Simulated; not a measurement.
Input and output of a single-point calculation on In2O3 in the corundum structure (a plane-wave code, LDA). The geometry is the r2SCAN minimum.

```yaml
crystal:
  lattice:
    - [2.753820859, 1.5899192142, 4.8543403845]
    - [-2.753820859, 1.5899192142, 4.8543403845]
    - [0.0, -3.1798384285, 4.8543403845]
  atoms:
    - { symbol: In, position: [0.8570396382, 0.8570396382, 0.8570396382] }
    - { symbol: In, position: [0.3570396382, 0.3570396382, 0.3570396382] }
    - { symbol: In, position: [0.1429603618, 0.1429603618, 0.1429603618] }
    - { symbol: In, position: [0.6429603618, 0.6429603618, 0.6429603618] }
    - { symbol: O, position: [0.4533861849, 0.0466138151, 0.75] }
    - { symbol: O, position: [0.0466138151, 0.75, 0.4533861849] }
    - { symbol: O, position: [0.5466138151, 0.9533861849, 0.25] }
    - { symbol: O, position: [0.25, 0.5466138151, 0.9533861849] }
    - { symbol: O, position: [0.9533861849, 0.25, 0.5466138151] }
    - { symbol: O, position: [0.75, 0.4533861849, 0.0466138151] }
kpoints:
  mp_grid: { grid: [6, 6, 6] }
  band_path:
    path:
      - [0.0, 0.0, 0.0]
      - [0.5, 0.5, 0.5]
      - [0.7618181255, 0.2381818745, 0.5]
      - [0.5, -0.2381818745, 0.2381818745]
      - [0.5, 0.0, 0.0]
      - [0.3690909373, -0.3690909373, 0.0]
      - [0.6309090627, 0.0, 0.3690909373]
      - [0.5, 0.0, 0.5]
      - [0.0, 0.192708, -0.197917]
    npoints: 1
hamiltonian:
  xc: lda
scf:
  occupations: { method: fixed }
  n_extra_bands: 6
output:
  forces: true
  stress: true
  eigenvalues: true
```

Some lines of the output have been replaced by numbered gaps.
```
Functional definition: SPW92
Crystal: 10 atoms, lattice volume = 127.524 Å³
Basis set: ecut = 420 eV, 2489 PW (Γ)
Bands: 50, of which v1, the nominal top of the filled ones, is band 44 counted from 1 (43 counted from 0)
[1]
NSCF: frozen V_eff on 9 k-points
Free energy (F): -25161.307580 eV
[2]
--- Forces (eV/Å), atoms counted from 1 ---
  atom   1  In      0.00000      0.00000    -0.02306
  atom   2  In      0.00000      0.00000    -0.02306
  atom   3  In      0.00000      0.00000      0.02306
  atom   4  In      0.00000      0.00000      0.02306
  atom   5  O       0.04970      0.00000      0.00000
  atom   6  O     -0.02485    -0.04304      0.00000
  atom   7  O     -0.04970      0.00000      0.00000
  atom   8  O       0.02485    -0.04304      0.00000
  atom   9  O       0.02485      0.04304      0.00000
  atom  10  O     -0.02485      0.04304      0.00000
--- Stress (GPa, compression-positive) ---
       -5.171009       0.000000       0.000000
        0.000000      -5.171009       0.000000
        0.000000       0.000000      -4.799707
  P = ⅓ Tr σ = -5.0472 GPa (-50.472 kbar)
--- Band table (eV; the first three rows and the last of 32) ---
[3]
```

The rows of the band table are 0: (0, 0, 0) = Γ, 1: (0, 0, 1/6), 2: (0, 0, 1/3), 31: (-1/2, -1/2, -1/2) = T.

**Question.** Give the withheld lines. They hold the Fermi energy and the band table, the symmetry found.

**Answer.**
```
[1]
Symmetry: 12 space group operations
Space group: R-3c (ITA 167)
[2]
Fermi energy:    8.420816 eV
[3]
  k-point 0: bands = […, 8.0435, 8.0435, 8.1546, 8.1546, 8.3694, 8.3694, 9.5206, 13.7372, 14.3913, 15.4645, …]
  k-point 1: bands = […, 7.8971, 7.9204, 8.1436, 8.2104, 8.2205, 8.3650, 10.4201, 14.0429, 14.2582, 15.1879, …]
  k-point 2: bands = […, 7.7424, 7.7696, 7.7948, 7.8826, 8.2831, 8.4208, 11.8345, 14.0417, 14.2077, 14.4897, …]
  k-point 31: bands = […, 7.3106, 7.3106, 8.2260, 8.2260, 8.2260, 8.2260, 12.6484, 12.6484, 15.3143, 15.3143, …]
```
The trailing digits, and the zero of the energies, depend on the potentials and thresholds.

Command: `dft run input.yaml --threads 4 --pin off --max-ram 7372MiB --backend cpu --events-out ev --progress --plain --runs-dir out`. It took 4.4 s on 4 threads of Arm Neoverse V2, with other jobs on the host, load about 0.7 per core; peak host memory 0.52 GiB.

No spin polarisation and no zero-point or thermal motion.

Spin-orbit coupling is left out, which matters wherever the heavy atoms make up the band edges.
